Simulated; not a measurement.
# MgO: pressure as volume per atom varies

Density functional stress and forces at fixed atoms, pressure and stress positive in compression, spin-unpolarised plane waves. The results are calculated, by an electronic-structure code.

Cell of the first row (space group F-43m, No. 216):
```
cell vectors (Å)
   0.0000     2.1907     2.1907
   2.1907     0.0000     2.1907
   2.1907     2.1907     0.0000
atoms (fractions of the cell vectors)
Mg  0.00000  0.00000  0.00000
O   0.25000  0.25000  0.25000
```

Settings of every row: periodic directions 3; functional HSE06; spin orbit no; potentials PAW; wave cutoff 420 eV; k mesh 6x6x6; smearing width 0 eV.

Limits: stress loosely converged; the cell comes from a prototype or a list of computed structures and needn't be the stable phase.

```csv
row,volume per atom (Å³),pressure (GPa)
1,10.514,19.7
2,10.792,14.7
3,11.416,?
4,11.884,0
5,12.02,-1.4
6,12.063,-1.9
7,12.986,-9.4
8,13.118,-10.2
9,13.367,-11.7
10,14.146,-15.5
```

Question: what pressure should row 3 give?

Worked fit of pressure. Take u = (V_r/V)^(2/3) − 1 with V_r = 12.063 Å³ an atom, which is twice the finite (Eulerian) strain; such expansions in the strain, on which the Birch-Murnaghan equation of state is built, carry the rest volume and the bulk modulus. The shown rows have u = 0.09595, 0.07705, 0.01002, 0.00238, 0, -0.04796, -0.05436, -0.06614, -0.10075. Least squares give pressure = −1.85 + 177.7 × u + 455.1 × u² + 351 × u³ GPa; a parabola predicts inner rows, each left out in turn, worse (root mean square 0.076 against 0.04 GPa). All shown rows lie on it to the printed digit. The pressure vanishes at u = 0.0101, or V = 11.88 Å³ an atom, and there the bulk modulus with atoms relaxed is B = −V dP/dV = (2/3)(1 + u) dP/du = 126 GPa. The withheld row has u = 0.03744, so the fit gives −1.85 + 177.7 × (0.03744) + 455.1 × (0.03744)² + 351 × (0.03744)³ = 5.5 GPa.

The calculation gave 5.5 GPa. The fit meets it to the printed digit.

Time and hardware: 10 timed runs behind this (HSE06 single point; inputs of 2 atoms) took 8.7 to 52 s of wall time each (median 21 s), on 2 to 4 threads (processor not recorded). Launch command of the longest: `dft run input.yaml --threads 2 --pin off --max-ram 2211MiB --backend cpu --events-out ev --progress --plain --runs-dir out`. The program was a development build.
